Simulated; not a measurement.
## LiTaO₃ at a changed volume — ¹⁷O NMR of the central transition

Cell: an entry of the Crystallography Open Database (COD), relaxed with PBE at fixed cell and then changed (volume scaled by 1.06, ions relaxed).

```
Li Ta O
1.0
     2.62718    1.51680    4.68363
    -2.62718    1.51680    4.68363
     0.00000   -3.03361    4.68363
Li Ta O
2 2 6
Cartesian
  0.0000 0.0000 4.0511
  0.0000 0.0000 11.0766
  0.0000 0.0000 0.0784
  0.0000 0.0000 7.1039
  -0.6015 -1.4795 5.7220
  1.5821 0.2188 5.7220
  -0.9806 1.2607 5.7220
  -1.6466 -0.2561 8.0638
  0.6015 1.5541 8.0638
  1.0451 -1.2980 8.0638
```

Atom numbers follow the list; atoms alike are taken as one site, whose name carries the number of the first.

The numbers come from a DFT calculation (PBE, plane waves and PAW, scalar-relativistic, 420 eV cutoff, Γ-centred 7×7×7 k-points, Fermi–Dirac smearing 0.02 eV).

¹⁷O has I = 5/2 and Q = -25.58 mb (Pyykkö 2018); at 11.7 T its Larmor frequency is ν₀ = 67.6 MHz. Only the quadrupole interaction is simulated: positions count from each site's isotropic chemical shift, and J coupling is left out, as are shift anisotropy and dipolar coupling, which fast spinning averages.

Problem. Give C_Q, η, the quadrupolar product P_Q = |C_Q|(1 + η²/3)^½, the second-order isotropic shift and the breadth of the pattern (fast magic-angle spinning) for each O site.

Solution. 

```json
{"site": "O", "first shell": "2 Ta at 1.92–2.11 Å, 2 Li at 2.13–2.31 Å; also 1 Li at 3.30 Å", "C_Q (MHz)": "-1.39", "η": "0.69", "P_Q (MHz)": "1.50", "δ_QIS (ppm)": "-2.95", "breadth (kHz)": "0.458"}
```

δ_QIS = −(ν_Q²/30ν₀²)[I(I+1) − 3/4](1 + η²/3) × 10⁶ ppm with ν_Q = 3|C_Q|/[2I(2I−1)]; it falls as 1/B₀² in ppm, and the breadth as 1/B₀ in kHz.

Without spin–orbit coupling the gradients at and beside Ta can be off by some per cent, at some sites by more.

Run time: the run behind this (10 atoms in its input) took 20 s of wall time on 4 threads of Intel Xeon 6975P-C (Granite Rapids), with a peak memory of 0.6 GiB. Command: `dft run input.yaml --threads 4 --pin off --max-ram 8192MiB --backend cpu --events-out ev --progress --plain --runs-dir out`. The host was shared, so the time is rough. The program was a development build.
